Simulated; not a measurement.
All numbers below come from an electronic-structure code, DFT PBE, scalar-relativistic, plane waves, PAW. Cutoff 420 eV, Γ-centred meshes of about 0.25 Å⁻¹ or finer for metals and 0.3 Å⁻¹ for insulators (2π included), Gaussian smearing. No spin polarisation.

Temperature and zero-point effects are left out.

Compare these two cells of SiBi2Te5, each relaxed at this level.

A.

Space group P4mm (No. 99). a = 7.364 Å, b = 7.364 Å, c = 6.945 Å, α = 90.00°, β = 90.00°, γ = 90.00°
```tsv
atom	site	symmetry	x	y	z
Si	1a	4mm	0.0000	0.0000	0.0329
Bi	2c	2mm.	0.5000	0.0000	0.9068
Te	4d	..m	0.2494	0.2494	0.1392
Te	1a	4mm	0.0000	0.0000	0.6772
```

B.

Space group Cmmm (No. 65). a = 8.055 Å, b = 9.115 Å, c = 8.526 Å, α = 90.00°, β = 90.00°, γ = 90.00°
```tsv
atom	site	symmetry	x	y	z
Si	2a	mmm	0.0000	0.0000	0.0000
Bi	4i	m2m	0.5000	0.8238	0.0000
Te	8o	.m.	0.7484	0.0000	0.2273
Te	2c	mmm	0.5000	0.0000	0.5000
```

Question: Which is lower in energy, and by how much?

Answer: A is lower, by 103 meV/atom. A has space group P4mm (No. 99), 47.1 Å³/atom and no gap on its mesh; B has space group Cmmm (No. 65), 39.1 Å³/atom and no gap. The shortest distance is 2.47 Å (Si–Te) in A and 2.80 Å (Si–Te) in B. Even the lower one lies +0.09 eV/atom against the reference forms of the elements (uncorrected), so neither is stable at this level. In A, Si has 1 Te at 2.47 Å, 4 Te at 2.70 Å and 4 Bi at 3.78 Å; around Bi lie 4 Te at 3.06 Å, 2 Si at 3.78 Å and 2 Te at 4.01 Å; Te on a site of symmetry m is surrounded by 1 Si at 2.70 Å and 2 Bi at 3.06 Å; 1 more site not described. In B, Si has 4 Te at 2.80 Å and 2 Bi at 2.95 Å; around Bi lie 1 Si at 2.95 Å, 1 Bi at 3.21 Å and 4 Te at 3.22 Å; Te on a site of symmetry m has 1 Si at 2.80 Å, 1 Te at 3.07 Å and 2 Bi at 3.22 Å; 1 more site not described. Both come from trial cells of a structure search, whose lowest cell (I4mm, 34.1 Å³/atom) lies 19 meV/atom below the lower of the two.

No dispersion correction is applied, so the spacing and binding between layers, chains or molecules are poorly described (P4mm), and this can change margins and order among such cells. These runs have no spin–orbit coupling, which can matter for Bi and Te. The zero gap of P4mm may come from the functional, which often closes small gaps. Cells relaxed within their symmetry can be saddle points. Some candidate types were left out of the draw beforehand, so a known form may be missing.

Cost: 3 of the runs behind this (PBE cell relaxation; inputs of 8 atoms) took 2.7 to 5.4 min of wall time each, on one thread of AMD EPYC 7R43 (Zen 3). Launch command: `dft run input.yaml --threads 1 --pin off --max-ram 2560MiB --backend cpu --events-out ev --progress --plain --runs-dir out`. The hosts were shared, and the program was a development build.
